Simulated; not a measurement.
# RbYbO2 (NaFeO2 type): how the settings move a calculation

How sensitive is a calculation of RbYbO2 (NaFeO2 type) to its settings? A reference run comes first, then three runs with altered input.

Computed with an electronic-structure code (reference: DFT PBE+U, scalar-relativistic, plane waves, PAW, unless a step's input says otherwise).

3 further runs of the same task are left out: 1 that didn't finish, 2 set aside as unsound or not needed.

## Step 1: The starting structure

It takes space group R-3m (No. 166, trigonal). Conventional cell: a = 3.451 Å, b = 3.451 Å, c = 18.790 Å, α = 90.00°, β = 90.00°, γ = 120.00°. Around Rb (site symmetry -3m) lie 6 O at 2.74 Å. Yb (site symmetry -3m) has 6 O at 2.35 Å as nearest neighbours. O (site symmetry 3m) has 3 Yb at 2.35 Å and 3 Rb at 2.74 Å as nearest neighbours.

Structure file:

```
Rb Yb O
1.0
     1.72528    0.99609    6.26343
    -1.72528    0.99609    6.26343
     0.00000   -1.99218    6.26343
Rb Yb O
1 1 2
Direct
  0.50000 0.50000 0.50000
  0.00000 0.00000 0.00000
  0.26670 0.26670 0.26670
  0.73330 0.73330 0.73330
```

## Step 2: Reference

Contents of input.yaml:

```yaml
crystal:
  lattice:
    - [1.7252807759, 0.9960913204, 6.2634275797]
    - [-1.7252807759, 0.9960913204, 6.2634275797]
    - [0.0, -1.9921826407, 6.2634275797]
  atoms:
    - { symbol: Rb, position: [0.5, 0.5, 0.5] }
    - { symbol: Yb, position: [0.0, 0.0, 0.0], spin: 1.05 }
    - { symbol: O, position: [0.2667, 0.2667, 0.2667] }
    - { symbol: O, position: [0.7333, 0.7333, 0.7333] }
basis:
  ecutwfc: 420
  ecutrho_ratio: 4
kpoints:
  mp_grid: { grid: [8, 8, 8] }
hamiltonian:
  xc: pbe
  hubbard: { sites: [{ species: Yb, l: f, u_eff: 6.0 }] }
scf:
  occupations: { method: gaussian, width: 0.05 }
  lower_state_search: "off"
output:
  forces: true
  stress: true
  eigenvalues: true
  populations: true
magnetization:
  spin_polarized: true
relax:
  f_tol: 0.015
  max_steps: 40
  cell: { stress_tol: 0.15, fix: [volume] }
checkpoint:
  read: start.run
  write: ck
  compress: false
  write_wavefunctions: false
  write_every: 100000
```

On the command line:

```
$ dft run input.yaml --threads 4 --pin off --max-ram 6144MiB --backend cpu --events-out ev --progress --plain --runs-dir out
```

## Step 3: Changed: hubbard.sites [{species: Yb, l: f, u_eff: 2.0}], hubbard.double_counting fll, scf.algorithm direct_min, lower_state_search left out

Contents of input.yaml:

```yaml
crystal:
  lattice:
    - [1.706696443391, 0.9853616510337, 6.400576014779]
    - [-1.706696443391, 0.9853616510337, 6.400576014779]
    - [-1.437104210393e-33, -1.970723302016, 6.400576014787]
  atoms:
    - { symbol: Rb, position: [0.5, 0.5, 0.5] }
    - { symbol: Yb, position: [7.356769395614e-19, 7.356769395614e-19, 7.356769395926e-19], spin: 1.0 }
    - { symbol: O, position: [0.2746073658804, 0.2746073658804, 0.2746073658804] }
    - { symbol: O, position: [0.7253926341196, 0.7253926341196, 0.7253926341196] }
basis:
  ecutwfc: 420
  ecutrho_ratio: 4
kpoints:
  mp_grid: { grid: [8, 8, 8] }
hamiltonian:
  xc: pbe
  hubbard: { sites: [{ species: Yb, l: f, u_eff: 2.0 }], double_counting: fll }
scf:
  occupations: { method: gaussian, width: 0.05 }
  algorithm: direct_min
output:
  forces: true
  stress: true
magnetization:
  spin_polarized: true
```

## Step 4: A further run, with the input changed

Contents of input.yaml:

```yaml
crystal:
  lattice:
    - [1.706696443391, 0.9853616510337, 6.400576014779]
    - [-1.706696443391, 0.9853616510337, 6.400576014779]
    - [-1.437104210393e-33, -1.970723302016, 6.400576014787]
  atoms:
    - { symbol: Rb, position: [0.5, 0.5, 0.5] }
    - { symbol: Yb, position: [7.356769395614e-19, 7.356769395614e-19, 7.356769395926e-19], spin: 1.0 }
    - { symbol: O, position: [0.2746073658804, 0.2746073658804, 0.2746073658804] }
    - { symbol: O, position: [0.7253926341196, 0.7253926341196, 0.7253926341196] }
basis:
  ecutwfc: 420
  ecutrho_ratio: 4
kpoints:
  mp_grid: { grid: [8, 8, 8] }
hamiltonian:
  xc: pbe
  hubbard: { sites: [{ species: Yb, l: f, u_eff: 6.0 }] }
  pseudopotentials: { kind: nc }
scf:
  occupations: { method: gaussian, width: 0.05 }
output:
  forces: true
  stress: true
magnetization:
  spin_polarized: true
```

## Step 6: Changing settings: ecutwfc 500 eV, mp_grid.shift [0.5, 0.5, 0.5], occupations.method tetrahedron, width left out, lower_state_search left out

Contents of input.yaml:

```yaml
crystal:
  lattice:
    - [1.706696443391, 0.9853616510337, 6.400576014779]
    - [-1.706696443391, 0.9853616510337, 6.400576014779]
    - [-1.437104210393e-33, -1.970723302016, 6.400576014787]
  atoms:
    - { symbol: Rb, position: [0.5, 0.5, 0.5] }
    - { symbol: Yb, position: [7.356769395614e-19, 7.356769395614e-19, 7.356769395926e-19], spin: 1.0 }
    - { symbol: O, position: [0.2746073658804, 0.2746073658804, 0.2746073658804] }
    - { symbol: O, position: [0.7253926341196, 0.7253926341196, 0.7253926341196] }
basis:
  ecutwfc: "500 eV"
  ecutrho_ratio: 4
kpoints:
  mp_grid: { grid: [8, 8, 8], shift: [0.5, 0.5, 0.5] }
hamiltonian:
  xc: pbe
  hubbard: { sites: [{ species: Yb, l: f, u_eff: 6.0 }] }
scf:
  occupations: { method: tetrahedron }
output:
  forces: true
  stress: true
  write_density: true
  write_potential: true
  elf: true
  volumetric_format: npy
magnetization:
  spin_polarized: true
```

(Steps that only read results are left out.)

What does the calculation give? Wanted: for each run, ending; energy change; pressure; gap; abs. moment; force.

As calculated:

```
                                                                                                                                   run     ending                                         energy change  pressure (GPa)  gap (eV)  abs. moment (μB)  force (eV/Å)  cycles    time
                                                                                                                             reference  converged                                                     0             3.9      2.10              1.02          0.00       -    25 s
1: hubbard.sites [{species: Yb, l: f, u_eff: 2.0}], hubbard.double_counting fll, scf.algorithm direct_min, lower_state_search left out  converged  -57.5 meV/atom (U changed: no physical gain or loss)             4.4      0.58              1.03          0.02      19    35 s
                                                                              2: pseudopotentials.kind nc, lower_state_search left out    refused                                                     -               -         -                 -             -       -  0.03 s
         3: ecutwfc 500 eV, mp_grid.shift [0.5, 0.5, 0.5], occupations.method tetrahedron, width left out, lower_state_search left out  converged                                   -2.7 meV/atom (σ→0)             3.9      2.10              1.02          0.00      23    50 s
```

Times don't compare one to one where runs were asked for different outputs or read a saved state (see the inputs); cycles may leave out searches for a lower state.

What this shows: «ecutwfc 500 eV, mp_grid.shift [0.5, 0.5, 0.5], occupations.method tetrahedron, width left out, lower_state_search left out» moves the energy by -2.7 meV/atom. A changed U is a change of model: its shifts are not errors of convergence. The gap of the reference lacks spin-orbit coupling, though the cell holds Yb. 1 of the 3 altered inputs did not end normally.
